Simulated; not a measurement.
Input

```yaml
crystal:
  lattice:
    - [2.9039510487, 0.0, 0.0]
    - [0.0, 2.9039510487, 0.0]
    - [0.0, 0.0, 2.9039510487]
  atoms:
    - { symbol: Cd, position: [0.0, 0.0, 0.0] }
hamiltonian:
  xc: pbesol
  pseudopotentials:
    kind: paw
    paw:
      Cd: "pseudopotentials/Cd.paw"
basis:
  ecutwfc: 420
  fft_grid_basis: typed
kpoints:
  mp_grid: { grid: [18, 18, 18], shift: [0, 0, 0] }
magnetization:
  spin_polarized: false
scf:
  occupations: { method: fermi_dirac, width: 0.1 }
```

Terminal output

```
Warning: the record states the generating functional pbe (its physics header spells it `PBE`), which answers neither for hamiltonian.xc's functional nor for the pbesol family's — results may be inconsistent (PPs are generated against a specific XC)
Engine: dft, x86_64-unknown-linux-gnu
Pseudopotentials: kind: paw
Pseudopotential: Cd, paw, valence charge 20, recommended cutoff 420 eV (normal) 
Functional definition: PBEsol
  exchange = pbesol_x
  correlation = pbesol_c
Crystal: 1 atoms, lattice volume = 24.489 Å³
Basis set: ecut = 420 eV, 461 PW (Γ)
Bands: 14, of which v1, the nominal top of the filled ones, is band 10 counted from 1 (9 counted from 0)
Symmetry: 48 space group operations
Space group: Pm-3m (ITA 221), of the structure as read, at distance tolerance 2.9e-5 Å
k-points: 220 of 5832
Non-local potential: Cd, projectors of the file, l = 0: 3, l = 1: 2, l = 2: 2, l = 3: 1
PAW form: soft (Blöchl's): semilocal exchange-correlation on the pseudo side does not see the compensation charge
PAW frozen core: Cd, regenerated for the run's functional, and the local potential with it (the file was generated under x = pbe(κ = 0.804, μ = 0.2195149727645171), c = pbe(β = 0.06672455060314922))
PAW one-centre angular grid: Cd, 590 points (default); XC on 64 Gauss nodes
Initial density: superposition of atomic densities (neutral atoms: chi_scale 0, normalization atom), corrected by the library's trained network
Initial wavefunctions: pseudopotential atomic-orbital guess
Functional: x = pbesol(κ = 0.804, μ = 0.12345679012345678), c = pbesol(β = 0.046)
SCF iter   1: F=—  HF=-8183.883690 eV  |F-HF|=—  |Δ(HF+E_count)|=         —  Δρ=4.74e-3  dr2=4.24e-3  ethr=1.77e-3  ⟨swp⟩=5.3  Hψ=15653  notcnv=0
SCF iter   2: F=—  HF=-8183.882528 eV  |F-HF|=—  |Δ(HF+E_count)|=   1.16e-3  Δρ=1.29e-3  dr2=3.51e-4  ethr=2.12e-5  ⟨swp⟩=2.8  Hψ=6735  notcnv=0
SCF iter   3: F=—  HF=-8183.882423 eV  |F-HF|=—  |Δ(HF+E_count)|=   1.05e-4  Δρ=3.43e-4  dr2=7.06e-6  ethr=1.76e-6  ⟨swp⟩=2.0  Hψ=4254  notcnv=0
SCF iter   4: F=—  HF=-8183.882414 eV  |F-HF|=—  |Δ(HF+E_count)|=   9.31e-6  Δρ=3.96e-5  dr2=1.42e-7  ethr=3.53e-8  ⟨swp⟩=2.0  Hψ=5035  notcnv=0
iter 5 did not close the SCF: its close was put off for the readings that it lacked (scf_convergence_deferred on its scf_iter line)
SCF iter   5: F=-8183.882414 eV  HF=-8183.882414 eV  |F-HF|=1.41e-9  |Δ(HF+E_count)|=   1.17e-7  Δρ=2.58e-6  dr2=1.81e-9  ethr=7.09e-10  ⟨swp⟩=2.6  Hψ=5234  notcnv=0
SCF iter   6: F=-8183.882414 eV  HF=-8183.882414 eV  |F-HF|=5.46e-12  |Δ(HF+E_count)|=  6.48e-10  Δρ=2.09e-7  dr2=4.58e-12  ethr=9.07e-12  ⟨swp⟩=1.0  Hψ=8303  notcnv=0
SCF 1 converged in 6 iterations: F = -8183.882414 eV  dr2 = 4.58e-12
SCF converged after 6 iterations
Free energy (F): -8183.882414 eV
Harris-Foulkes:  -8183.882414 eV  (|F-HF|=5.46e-12)
Internal energy: -8183.870448 eV  (E = F + TS)
E sigma→0 (E₀):  -8183.876431 eV
Entropy (-TS):   -0.011966 eV (-11.966 meV/atom)
Fermi energy:    12.114863 eV
--- Per-component energies (eV) ---
  E_band       = -439.117677
  E_kinetic    = 505.087023
  E_local      = -3224.332001  (includes V_loc(G=0)·N_el)
  E_nonlocal   = 34.912976
  E_hartree    = 1502.197561
  E_xc         = -175.636655
  E_vxc        = -221.279169  (∫ρ·V_xc dr)
  E_paw        = -4012.614427  (= ΣΔE_a)
  E_vpaw       = -537.901646  (= ΣTr[D̂ρ^β])
  E_aug_tail   = 0.000012  (compensation charges beyond the density's cutoff)
  E_ewald      = -2813.826896
  E_core_change = 0.341960  (= ΣΔE_core)
  E_smearing   = -0.011966  (= −TS)
  E_closure    = -0.000000  (closes the sum)
  Σ components = -8183.882414   (vs F -8183.882414, Δ=0.00e0)
```

Launched by

```sh
dft run input.yaml --threads 2 --pin off --max-ram 5120MiB --backend cpu --events-out ev --progress --plain --runs-dir out
```

On 2 threads of Intel(R) Xeon(R) Platinum 8488C (Sapphire Rapids) (shared host) this took about 1.2 s of wall time and 2 s of CPU time.
